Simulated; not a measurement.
two structures of HgPd, a comparison of enthalpies under pressure

Program: the program's Python interface.

The cells in order, each with its output:

**Cell 1**
```python
import warnings

import dft
import numpy as np
```

**Cell 2**
```python
def rocksalt(A, B, a):
    return dft.Crystal.rocksalt(A, B, a=a)


def zincblende(A, B, a):
    return (
        dft.Lattice.fcc(a)
        .space_group(216)
        .atom(A, (0, 0, 0))
        .atom(B, (0.25, 0.25, 0.25))
        .primitive()
    )
```

**Cell 3**
```python
def ground_state(name, crystal, pressure=0.0):
    calc = (
        crystal.calculation()
        .basis(420)
        .scf(tolerance=1e-07)
        .kpoints(spacing=0.3)
        .occupations("gaussian", width=0.1)
    )
    calc = calc.relax(force_tolerance=0.02, cell=True, pressure=pressure)
    return calc.run(threads=1)
```

**Cell 4**
```python
def volume_per_atom(outcome):
    return abs(np.linalg.det(outcome.lattice.cell_ang)) / len(outcome.lattice.sites)
```

**Cell 5**
```python
warnings.simplefilter("ignore", dft.DeckWarning)
```

**Cell 6**
```python
phases = {}
phases["rocksalt"] = rocksalt("Hg", "Pd", 5.14)
phases["zincblende"] = zincblende("Hg", "Pd", 5.49)
```

**Cell 7**
```python
# enthalpy per atom at each pressure
pressures = [0, 15, 30, 45]
enthalpy, volume = {name: [] for name in phases}, {name: [] for name in phases}
for p in pressures:
    for name, crystal in phases.items():
        o = ground_state(name, crystal, pressure=p)
        volume[name].append(volume_per_atom(o))
        enthalpy[name].append(o.report["energy_sigma0_ev"] / len(o.lattice.sites) + p * volume[name][-1] / 160.21766)
gap = np.array(enthalpy["zincblende"]) - np.array(enthalpy["rocksalt"])
rows = [(p, va, vb, 1000 * d) for p, va, vb, d in zip(pressures, volume["rocksalt"], volume["zincblende"], gap)]
print("   P (GPa)  V rocksalt (A^3/atom)  V zincblende (A^3/atom)  H(zincblende) - H(rocksalt) (meV/atom)")
for row in rows:
    print(f"{row[0]:10d}  {row[1]:21.3f}  {row[2]:23.3f}  {row[3]:+38.1f}")
crossings = [p0 - g0 * (p1 - p0) / (g1 - g0) for p0, p1, g0, g1 in zip(pressures, pressures[1:], gap, gap[1:]) if g0 * g1 < 0]
print("crossing near", [round(float(p), 1) for p in crossings], "GPa") if crossings else print("no crossing in this range")
```
Output:
```text
   P (GPa)  V rocksalt (A^3/atom)  V zincblende (A^3/atom)  H(zincblende) - H(rocksalt) (meV/atom)
         0                 20.783                   29.460                                  +475.4
        15                 18.392                   24.146                                 +1117.5
        30                 17.069                   21.821                                 +1604.8
        45                 16.148                   20.329                                 +2021.4
no crossing in this range
```

Reading the output:
- At a fixed pressure a relaxation lowers the enthalpy F + PV, while F alone can rise.
- The program warned that this SCF threshold is loose for forces or stresses.
- Spin-orbit coupling, which matters for elements this heavy, is left out.
- No functional is typed, so the default, PBE, holds.
- Only these two structures are compared, at zero temperature and with their symmetry kept; either may be hypothetical, and another phase may be lower than both. Differences under about 40 meV an atom lie within the error of mesh and functional.
- The cells are prototypes set up for this calculation and needn't exist.
- The script silences the warnings on its input, which a real study should read.
- Wall time of the script: 75 s on 1 thread of Intel(R) Xeon(R) Platinum 8488C (Sapphire Rapids), with other jobs on the host, peak memory 0.44 GiB.

(Lines on the test bed's own set-up are left out of the output.)
